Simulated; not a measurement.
The elements of this relaxed trial crystal are hidden behind letters.

```
lattice vectors (Å)
   5.4994    0.0000    0.0000
  -2.7497    4.7626    0.0000
   0.0000    0.0000    6.0529
fractional positions
X 0.0000 0.0000 0.0000
Z 0.3333 0.6667 0.0000
Z 0.3333 0.6667 0.5000
Z 0.0000 0.0000 0.5000
Z 0.6667 0.3333 0.0000
Z 0.6667 0.3333 0.5000
```

Theory: DFT PBE, scalar-relativistic, plane waves, PAW. Plane waves to 420 eV, a 6×6×6 mesh through Γ for the 6-atom cell and 0.10 eV Gaussian smearing; no spin polarisation.

```
Space group                              : P6/mmm (No. 191)
Conventional cell                        : a = 5.499 Å, c = 6.053 Å
Volume per atom                          : 26.42 Å³
Density                                  : 6.51 g/cm³
Energy over the elements                 : +0.18 eV/atom
Gap on the 6×6×6 mesh of the 6-atom cell : 0 eV (a metal)
```

Energies are uncorrected and count from the elements' standard states at the same level.

Task: X is a p-block element of period 3 and Z is a p-block element of period 5. Which elements are they?

Result: X = Si, Z = Sn, so the formula is SiSn5. Density times volume gives a mean mass of 6.51 × 26.42/1.6605 = 103.6 u per atom, and this set has 103.6 u. Si has 8 Sn at 3.03–3.18 Å; around Sn on a site of symmetry -6m2 lie 5 Sn at 3.03–3.18 Å and 3 Si at 3.18 Å; around Sn on a second site of symmetry -6m2 lie 8 Sn at 3.03–3.18 Å; 1 more site not described. Other sets within the hints have nearly the same mass, so mass alone doesn't settle it; this one was computed.

With its atoms moved at random it went lower on a coarse mesh, which no converged run confirmed. Another cell of the same search, in P-3m1, lies 57 meV/atom lower, so this cell isn't the stable form at this level.

Run times: 3 of the runs behind this (PBE cell relaxation; inputs of 6 to 12 atoms) needed 4.1 s to 2.1 min of wall time each, on one thread of AMD EPYC 9R45 (Zen 5). Launch command: `dft run input.yaml --threads 1 --pin off --max-ram 2560MiB --backend cpu --events-out ev --progress --plain --runs-dir out`. The hosts were shared, and the program was a development build.
